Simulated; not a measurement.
SCF questions for BPO$_{4}$

BPO$_{4}$ is taken as a thin unrelaxed slab with vacuum, 6 atoms in the cell.

```
CELL_PARAMETERS angstrom
4.45650 0.00000 0.00000
-2.03330 3.84430 0.00000
0.00000 0.00000 13.33669
ATOMIC_POSITIONS crystal
P 0.75670 0.15556 0.15380
B 0.39749 0.47097 0.22375
O 0.63611 0.34918 0.22740
O 0.08567 0.19004 0.18844
O 0.49226 0.75992 0.15215
O 0.79897 0.31717 0.04717
```

Numbers behind element symbols give the atom's place in this list.

These are results of DFT, PBEsol, PAW, plane waves, scalar-relativistic (development build ahead of 0.2.0), not measurements.

```yaml
plane_wave_cutoff: 420 eV
k_point_mesh: 5×5×1 (Γ-centred)
occupations: Fermi–Dirac smearing, 0.1 eV
valence_electrons: 32
spin: off
```

The starting density is a sum of atomic densities corrected by a trained network, so it is already close to self-consistency.

Default run: converged in 9 iterations, without spin polarisation. The search for lower states is off, and runs that name a mixer don't switch to direct minimisation.

Question: Outcome with Broyden, β 0.3, history 8, no preconditioner (limit 60 iterations)?

Answer: Converged in 9 iterations: the same free energy.

Question: What happens with Broyden, β 0.5, preconditioner LDOS (limit 60 iterations)?

Answer: Converged in 9 iterations: the same free energy.

Question: Change to Anderson, β 0.8, history 12, no preconditioner (limit 60 iterations). Does it converge, and to what?

Answer: Converged in 12 iterations: the same free energy.

Question: Rank these settings by the iterations they needed, fewest first.
A. Broyden, β 0.5, preconditioner LDOS
B. Broyden, β 0.7, history 4, no preconditioner
C. 2 bands beyond the filled ones

Answer: A (9), C (10), B (12).

Launched as:
```sh
dft run input.yaml --threads 2 --pin off --max-ram 5120MiB --backend cpu --events-out ev --progress --plain --runs-dir out
```

Machine: 2 threads of Arm Neoverse V1, with other jobs on the host.

Question: Estimate the wall time and peak memory of the default run on this machine.

Answer: 5.6 s, 0.41 GiB (9 iterations, 13 k-points after symmetry).
